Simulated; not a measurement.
# TiAs (P4/mmm): single point with PBE0

Aim: the single point of TiAs with PBE0.

All numbers are computed with an electronic-structure code; they aren't measurements. Logs are shortened: lines on timing, memory, paths and dates and some standing lists are left out, and cuts for length are marked.

## (1) Starting point

Symmetry: P4/mmm, No. 123, tetragonal system. The conventional cell has a = 3.586 Å, b = 3.586 Å, c = 2.809 Å, α = 90.00°, β = 90.00°, γ = 90.00°. Around Ti (site symmetry 4/mmm) lie 4 As at 2.54 Å and 2 Ti at 2.81 Å. As (site symmetry 4/mmm) is surrounded by 4 Ti at 2.54 Å and 2 As at 2.81 Å.

The cell was built by a generator and needn't be a form met in nature.

## (2) Single point, PBE0, spin-orbit coupling, no magnetisation

input.yaml reads:

```yaml
crystal:
  lattice:
    - [3.58633, 0.0, 0.0]
    - [0.0, 3.58633, 0.0]
    - [0.0, 0.0, 2.80932]
  atoms:
    - { symbol: Ti, position: [0.0, 0.0, 0.0] }
    - { symbol: As, position: [0.5, 0.5, 0.0] }
hamiltonian:
  xc: pbe0
  pseudopotentials: { kind: paw_fr }
magnetization:
  noncollinear: true
  spin_orbit: true
kpoints:
  mp_grid: { grid: [4, 4, 4] }
scf:
  occupations: { method: fermi_dirac, width: 0.05 }
output:
  forces: true
  stress: true
  eigenvalues: true
  write_density: true
  write_potential: true
  elf: true
  volumetric_format: npy
```

Potentials or basis: built-in PAW.

Started as:

```console
> dft run input.yaml --threads 2 --pin off --max-ram 5632MiB --backend cpu --events-out ev --progress --plain --runs-dir out
```

The log of the run:

```text
Warning: output.stress: scf.convergence.dr2_threshold = 1e-7 eV (the SCF's general default) is looser than the 2e-10 eV advised for a printed stress (1e-10 eV for each atom of the cell: 2). What an SCF threshold leaves in a stress goes as its square root, and in the free energy as the threshold itself, and one threshold admits the most on a small cell: of the crystals measured, under no hybrid functional and no lock of the moments, on runs that ended without the residual-converged pass, on stresses that held no estimate of that error, the worst erred by over 100 MPa in a component at 1e-7 eV an atom and by under 5 at 1e-10. Set scf.convergence.dr2_threshold to 2e-10 eV or tighter. The threshold is an SCF's pass mark: one that does not reach it within its budget of iterations ends unconverged, or closes short of it on a stop that the run arms, and scf.convergence.dr2_threshold's page says what that costs each kind of run
Warning: output.stress: scf.exx.energy_threshold = 1e-6 eV is looser than the 2e-8 eV advised for a stress under a hybrid functional (1e-8 eV for each atom of the cell: 2). Every SCF of the exchange loop can meet its threshold on dr2 while the loop round them stops early: no threshold on dr2 bounds what that leaves in the stress. Set scf.exx.energy_threshold to 2e-8 eV or tighter. The threshold is the loop's pass mark: a loop that does not reach it within its budget of cycles ends unconverged, and scf.exx.energy_threshold's page has the law
Warning: RAYON_NUM_THREADS=2 ignored (pool sized by the plan → 2); use --threads N
Engine: dft, aarch64-unknown-linux-gnu
Pseudopotentials: kind: paw_fr
Pseudopotential: Ti, paw_fr, valence charge 12, recommended cutoff 420 eV (normal), Ti.paw#standard-fr
Pseudopotential: As, paw_fr, valence charge 15, recommended cutoff 420 eV (normal), As.paw#standard-fr
Functional definition: PBE0
  parameter a = 0.25
  parameter kappa = 0.804
  parameter beta = 0.06672455060314922
  exchange = (1 - a)*pbe_x(kappa = kappa, mu = beta*pi^2/3) + a*exact_x
  correlation = pbe_c(beta = beta)
non-collinear run that drives no moment, with spin-orbit: no starting moment large enough to seed its density (crystal.atoms[].spin), no starting occupations that ask for one, no magnetisation constraint and no magnetic field, so the semilocal B_xc is pinned to zero
Crystal: 2 atoms, lattice volume = 36.133 Å³
Basis set: ecut = 420 eV, 717 PW (Γ), exchange–correlation on 48×48×40 points (8 copies of the dense FFT grid, shifted against one another)
Bands: 36, of which v1, the nominal top of the filled ones, is band 27 counted from 1 (26 counted from 0)
Symmetry: 16 space group operations + 16 with time reversal
Magnetic group: BNS 123.340 (UNI 1000), of the structure as read, at distance tolerance 3.3e-5 Å
k-points: 18 of 64
Projection manifold: j_resolved (fully-relativistic pseudo-atomic orbitals)
Non-local potential: Ti, projectors of the file, l = 0: 3, l = 1: 4, l = 2: 6, l = 3: 2
Non-local potential: As, projectors of the file, l = 0: 2, l = 1: 4, l = 2: 6, l = 3: 2
PAW form: soft (Blöchl's): semilocal exchange-correlation on the pseudo side does not see the compensation charge
PAW frozen core: Ti, regenerated for the run's functional, and the local potential with it (the file was generated under x = pbe(κ = 0.804, μ = 0.2195149727645171), c = pbe(β = 0.06672455060314922))
PAW frozen core: As, regenerated for the run's functional, and the local potential with it (the file was generated under x = pbe(κ = 0.804, μ = 0.2195149727645171), c = pbe(β = 0.06672455060314922))
PAW one-centre angular grid: Ti, 590 points (default); XC on 96 Gauss nodes
PAW one-centre angular grid: As, 590 points (default); XC on 64 Gauss nodes
Initial density: superposition of atomic densities (chi_scale 0.1, normalization cell, long waves kept (reshape's long-wave potential 0.00 eV rms))
[... 108 lines left out ...]
hybrid SCF converged: 7 outer / 41 inner (+11 warm-up), last move |dexx| = 7.45e-9 eV, tail = 1.01e-8 eV
Magnetization: |M| = 0.0000 μB,  M = (+0.0000, +0.0000, +0.0000) μB
Absolute magnetization: 0.0000 μB (∫|m|)
  site 0: m = (+0.0000, +0.0000, +0.0000) μB, |m| = 0.0000 μB  (R = 1.05 Å)
  site 1: m = (+0.0000, +0.0000, +0.0000) μB, |m| = 0.0000 μB  (R = 1.05 Å)
Free energy (F): -7355.962926 eV
Frozen-core exchange: fock
Harris-Foulkes:  -7355.962926 eV  (|F-HF|=5.91e-10)
Internal energy: -7355.962045 eV  (E = F + TS)
E sigma→0 (E₀):  -7355.962485 eV
Entropy (-TS):   -0.000881 eV (-0.441 meV/atom)
Fermi energy:    13.416174 eV
--- Per-component energies (eV) ---
  E_band       = -442.414627
  E_kinetic    = 376.989982
  E_local      = -2388.339703  (includes V_loc(G=0)·N_el)
  E_nonlocal   = -664.264918
  E_hartree    = 1226.780642
  E_xc         = -137.608284
  E_vxc        = -156.942620  (∫ρ·V_xc dr)
  E_exx        = -111.793114  (= α·E_x^exact, valence–valence)
  E_paw        = -2809.666377  (= ΣΔE_a)
  E_vpaw       = 160.168015  (= ΣTr[D̂ρ^β])
  E_aug_tail   = 0.000142  (compensation charges beyond the density's cutoff)
  E_ewald      = -2847.106926
  E_core_change = -0.953487  (= ΣΔE_core)
  E_smearing   = -0.000881  (= −TS)
  E_closure    = -0.000000  (closes the sum)
  Σ components = -7355.962926   (vs F -7355.962926, Δ=-9.09e-13)
--- Forces (eV/Å), atoms counted from 1 ---
  atom   1  Ti    -0.00000000    -0.00000000     0.00000000
  atom   2  As    -0.00000000    -0.00000000     0.00000000
  max |Σ_I F_I| component: 3.92e-28 eV/Å
--- Stress (GPa, compression-positive) ---
       -1.866836       0.000000       0.000000
        0.000000      -1.866836       0.000000
        0.000000       0.000000      13.113763
  P = ⅓ Tr σ = 3.1267 GPa (31.267 kbar)
--- Band table (eV; the first three rows and the last of 18) ---
  k-point 0: bands = ["-49.4703", "-49.4703", "-27.0944", "-27.0944", "-26.9811", "-26.9811", "-26.3631", "-26.3631", "-26.2868", "-26.2868", "-26.2160", "-26.2160", "-24.5535", "-24.5535", "-23.9547", "-23.9547", "-23.5338", "-23.5338", "-2.1851", "-2.1851", "10.4332", "10.4332", "10.9387", "10.9387", "11.1590", "11.1590", "11.1943", "11.1943", "13.8481", "13.8481", "16.4702", "16.4702", "16.6163", "16.6163", "17.5116", "17.5116"]
  k-point 1: bands = ["-49.4393", "-49.4393", "-27.0856", "-27.0856", "-26.9827", "-26.9827", "-26.3496", "-26.3496", "-26.2945", "-26.2945", "-26.2148", "-26.2148", "-24.5747", "-24.5747", "-23.9294", "-23.9294", "-23.7692", "-23.7692", "-1.0669", "-1.0669", "9.7521", "9.7521", "11.7230", "11.7230", "11.7273", "11.7273", "11.9915", "11.9915", "14.0286", "14.0286", "15.1754", "15.1754", "15.3601", "15.3601", "15.5528", "15.5528"]
  k-point 2: bands = ["-49.4066", "-49.4066", "-27.0784", "-27.0784", "-26.9846", "-26.9846", "-26.3349", "-26.3349", "-26.3024", "-26.3024", "-26.2138", "-26.2138", "-24.6198", "-24.6198", "-23.9526", "-23.9526", "-23.8999", "-23.8999", "0.8403", "0.8403", "6.1204", "6.1204", "12.4079", "12.4079", "12.7805", "12.7805", "13.2698", "13.2698", "14.0644", "14.0644", "14.2117", "14.2117", "14.3790", "14.3790", "17.0658", "17.0658"]
  k-point 17: bands = ["-49.3999", "-49.3999", "-27.0786", "-27.0786", "-26.9813", "-26.9813", "-26.3346", "-26.3346", "-26.3025", "-26.3025", "-26.2080", "-26.2080", "-24.6529", "-24.6529", "-23.9624", "-23.9624", "-23.9596", "-23.9596", "2.2033", "2.2033", "8.3193", "8.3193", "10.1067", "10.1067", "10.2454", "10.2454", "10.9916", "10.9916", "11.1616", "11.1616", "15.6960", "15.6960", "16.1462", "16.1462", "16.9425", "16.9425"]
```

rho_z.tsv:

```text
# z_ang	rho[e/angstrom^3]	m_x[e/angstrom^3]	m_y[e/angstrom^3]	m_z[e/angstrom^3]	m_norm[e/angstrom^3]
# format = dft-planar-average/11
# lattice	3.586330000	0.000000000	0.000000000
# lattice	0.000000000	3.586330000	0.000000000
# lattice	0.000000000	0.000000000	2.809320000
# sites	2
# site	22	0.000000000	0.000000000	0.000000000
# site	33	1.793165000	1.793165000	0.000000000
0.000000	2.247938e0	0.000000e0	0.000000e0	0.000000e0	0.000000e0
0.140466	2.038202e0	0.000000e0	0.000000e0	0.000000e0	0.000000e0
0.280932	1.537473e0	0.000000e0	0.000000e0	0.000000e0	0.000000e0
0.421398	1.001026e0	0.000000e0	0.000000e0	0.000000e0	0.000000e0
0.561864	6.010051e-1	0.000000e0	0.000000e0	0.000000e0	0.000000e0
0.702330	3.656839e-1	0.000000e0	0.000000e0	0.000000e0	0.000000e0
[... 12 lines left out ...]
2.528388	1.537473e0	0.000000e0	0.000000e0	0.000000e0	0.000000e0
2.668854	2.038202e0	0.000000e0	0.000000e0	0.000000e0	0.000000e0
```

v_z.tsv:

```text
# z_ang	v_es[eV]	v_tot[eV]	b_x[eV]	b_y[eV]	b_z[eV]
# format = dft-planar-average/11
# xc	pbe0
# density_cutoff_ev	1680
# datasets	Ti=:simpson_from_first_knot:soft:fock:shift=0	As=:simpson_from_first_knot:soft:fock:shift=0
# lattice	3.586330000	0.000000000	0.000000000
# lattice	0.000000000	3.586330000	0.000000000
# lattice	0.000000000	0.000000000	2.809320000
# sites	2
# site	22	0.000000000	0.000000000	0.000000000
# site	33	1.793165000	1.793165000	0.000000000
0.000000	2.606218e0	-8.269084e0	0.000000e0	0.000000e0	0.000000e0
0.140466	2.638399e0	-8.109623e0	0.000000e0	0.000000e0	0.000000e0
0.280932	2.860706e0	-7.508107e0	0.000000e0	0.000000e0	0.000000e0
0.421398	3.570279e0	-6.197177e0	0.000000e0	0.000000e0	0.000000e0
0.561864	5.052560e0	-3.966952e0	0.000000e0	0.000000e0	0.000000e0
0.702330	7.331944e0	-9.412342e-1	0.000000e0	0.000000e0	0.000000e0
[... 12 lines left out ...]
2.528388	2.860706e0	-7.508107e0	0.000000e0	0.000000e0	0.000000e0
2.668854	2.638399e0	-8.109623e0	0.000000e0	0.000000e0	0.000000e0
```

Wall time 2.2 min (2 threads of Arm Neoverse V1, shared host); peak memory 1.2 GiB.

What came out:

- Free energy: -7355.9629 eV
- Pressure: 3.1 GPa
- Band gap on the k mesh: none (metal or under the smearing width)

Caveat: the k mesh is coarse (spacing up to 0.56 Å⁻¹), so the values aren't converged, least of all with exact exchange; the PAW data sets come from PBE, with cores solved anew for the run's functional, which leaves a small shift of forces and pressure; the thresholds are loose for stress.
